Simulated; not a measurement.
MoTe₂, CdI2 type: a single-point calculation (r2SCAN). The cell was relaxed beforehand with r2SCAN+rVV10.

```yaml
crystal:
  lattice:
    - [3.5194547085, 0.0, 0.0]
    - [-1.7597273543, 3.047937185, 0.0]
    - [0.0, 0.0, 7.2144517852]
  atoms:
    - { symbol: Mo, position: [0.0, 0.0, 0.0] }
    - { symbol: Te, position: [0.3333333333, 0.6666666667, 0.2534156295] }
    - { symbol: Te, position: [0.6666666667, 0.3333333333, 0.7465843705] }
kpoints:
  mp_grid: { grid: [12, 12, 4] }
  band_path:
    path:
      - [0.0, 0.0, 0.0]
      - [0.5, 0.0, 0.0]
      - [0.3333333333, 0.3333333333, 0.0]
      - [0.0, 0.0, 0.5]
      - [0.5, 0.0, 0.5]
      - [0.3333333333, 0.3333333333, 0.5]
      - [0.2333333333, 0.2333333333, 0.5]
    npoints: 1
hamiltonian:
  xc: r2scan
scf:
  occupations: { method: fermi_dirac, width: 0.02 }
  n_extra_bands: 4
output:
  forces: true
  stress: true
  eigenvalues: true
```

The output follows, shortened, with numbered blanks.
```
Pseudopotential: Mo, paw, valence charge 14, recommended cutoff 500 eV (meta_gga)
Pseudopotential: Te, paw, valence charge 16, recommended cutoff 500 eV (meta_gga)
Functional definition: r2SCAN
Crystal: 3 atoms, lattice volume = 77.390 Å³
Basis set: ecut = 500 eV, 1995 PW (Γ)
Bands: 27, of which v1, the nominal top of the filled ones, is band 23 counted from 1 (22 counted from 0)
Symmetry: 12 space group operations
Space group: P-3m1 (ITA 164)
k-points: 69 of 576
SCF converged after 7 iterations
Free energy (F): -18957.571894 eV
Internal energy: -18957.570369 eV  (E = F + TS)
E sigma→0 (E₀):  -18957.571132 eV
Entropy (-TS):   -0.001525 eV (-0.508 meV/atom)
[1]
--- Forces (eV/Å), atoms counted from 1 ---
  atom   1  Mo      0.00000      0.00000      0.00000
  atom   2  Te      0.00000      0.00000    -0.02711
  atom   3  Te      0.00000      0.00000      0.02711
--- Stress (GPa, compression-positive) ---
[2]
--- Band table (eV; the first three rows and the last of 69) ---
[3]
```

The rows of the band table are 0: (0, 0, 0) = Γ, 1: (0, 0, 1/4), 2: (0, 0, -1/2) = A, 68: (1/3, 1/3, -1/2) = H.

Task: What stood in the gaps? They hold the stress, the Fermi energy and the band table.

Result:
```
[1]
Fermi energy:    12.446291 eV
[2]
        1.199007       0.000000       0.000000
        0.000000       1.199007       0.000000
        0.000000       0.000000       1.083814
  P = ⅓ Tr σ = 1.1606 GPa (11.606 kbar)
[3]
  k-point 0: bands = […, 9.6544, 9.6544, 10.7720, 10.8351, 11.4978, 11.4978, 13.7298, 13.7298, 15.9565, 15.9565]
  k-point 1: bands = […, 9.5175, 9.6614, 9.6614, 11.4966, 11.4966, 11.5304, 13.6599, 13.6599, 16.0728, 16.0728]
  k-point 2: bands = […, 8.5271, 9.6684, 9.6684, 11.4955, 11.4955, 11.7260, 13.5949, 13.5949, 16.1866, 16.1866]
  k-point 68: bands = […, 7.2179, 7.2179, 8.2416, 9.0631, 9.0631, 12.3675, 12.3675, 13.0043, 15.3654, 15.3654]
```
Only the leading digits can be foreseen; the rest is this run's record.

r2SCAN gives no gap: the lowest nominally empty band dips 0.62 eV below the top of the last filled one (its bottom at H–A (0.30 of the way from H), the top at K), so the cell is a metal or semimetal at this level. The gap is the least over the mesh and the extra points. The mean pressure at these positions is +1.16 GPa, compression counted positive. The largest force is 0.03 eV/Å.

Command: `dft run input.yaml --threads 2 --pin off --max-ram 2211MiB --backend cpu --events-out ev --progress --plain --runs-dir out`. It took 11 s on 2 threads of Arm Neoverse V1 (shared host), load about 0.7 per core; peak host memory 0.6 GiB.

Values at 0 K without nuclear motion; spin polarisation is off, and the phase may be a hypothetical one.

No spin-orbit coupling is included; it can move band edges with weight on the heavy atoms by tenths of an eV.

Where bands overlap, v1 and c1 are numbered by the electron count and aren't everywhere filled or empty.
